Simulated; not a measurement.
# Stability test of a K2P3 cell

The calculation used DFT PBE, scalar-relativistic, plane waves, PAW. Plane waves to 420 eV, a k mesh through Γ of 12×12×4 on the computed 5-atom cell and Gaussian smearing (0.10 eV); no spin polarisation.

The cell below (5 atoms, P-3m1 (No. 164)) is relaxed within its symmetry. It is a trial structure, and others of K2P3 can lie lower.

```yaml
crystal:
  lattice:
    - [3.64332, 0.00000, 0.00000]
    - [-1.82166, 3.15521, 0.00000]
    - [0.00000, 0.00000, 11.24246]
  atoms:
    - { symbol: K, position: [0.33333, 0.66667, 0.21354] }
    - { symbol: K, position: [0.66667, 0.33333, 0.78646] }
    - { symbol: P, position: [0.00000, 0.00000, 0.00000] }
    - { symbol: P, position: [0.33333, 0.66667, 0.54349] }
    - { symbol: P, position: [0.66667, 0.33333, 0.45651] }
```

For the test it was strained at random by about 1.5 %, the atoms were moved at random (σ = 0.10 Å), and all was relaxed without symmetry on a coarse k mesh with 0.1 eV smearing.

For metals, differences of a few meV/atom aren't resolved.

(1) Is the structure stable against such a distortion?

Answers

(1) It doesn't return. The energy falls by 137 meV/atom on that mesh, the volume changes by +4.1 %, and the end has space group C2/m (No. 12) at a loose tolerance.

Cost: 3 runs of about 8 core-minutes in all, on Intel Xeon Platinum 8488C (Sapphire Rapids) (shared hosts).